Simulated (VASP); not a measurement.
# Results of a VASP single-point calculation on InP (strained wurtzite)

POSCAR

```
In P
 1.0000000000000000
     4.1702585896824109    0.0000000000288674    0.0000000000000000
    -2.0851292948662055    3.6115498790007994    0.0000000000000000
     0.0000000000000000    0.0000000000000000    6.7079821019999999
 In  P
   2   2
Cartesian
 -0.0000000000166669  2.4076999193434880 -0.0102925713283268
  2.0851292948328721  1.2038499596861780  3.3436984796716733
 -0.0000000000166669  2.4076999193434880  2.5257858595783262
  2.0851292948328721  1.2038499596861780  5.8797769105783253
```

- gap between bands v and c: 0.81 eV
- least direct gap: 0.81 eV
- largest force: 0.01 eV/Å

Band v is the last that the valence electrons fill when counted band by band, and c is the next. Levels in eV from the top of v:

| point | v−1 | v | c | c+1 |
| --- | --- | --- | --- | --- |
| Γ | -0.01 | 0.00 | 0.81 | 1.06 |
| M | -1.91 | -1.00 | 1.77 | 2.62 |
| K | -2.52 | -2.27 | 2.70 | 4.35 |
| A | -0.60 | -0.60 | 1.72 | 1.72 |
| L | -1.71 | -1.71 | 1.85 | 1.85 |
| H | -1.35 | -1.35 | 2.67 | 2.67 |

Problem. Which of these levels of theory gave these results?
A. LDA
B. PBEsol
C. PBE0
D. r²SCAN
E. PBE
F. PBE with spin–orbit coupling
G. HSE06

Solution. E.

The INCAR was:

```
ISIF = 2
NELM = 120
SIGMA = 0.02
NSW = 0
LCHARG = .FALSE.
LASPH = .TRUE.
ENCUT = 520
NBANDS = 26
GGA = PE
LWAVE = .FALSE.
IBRION = -1
ISMEAR = -1
EDIFF = 1E-7
LREAL = .FALSE.
PREC = Accurate
```

Cost: the PBE single point behind this (4 atoms in its input) took 2 min of wall time on one MPI rank of Intel Xeon Platinum 8488C. Command: `mpirun -np 1 vasp_std`. The host was shared, so the time is rough.
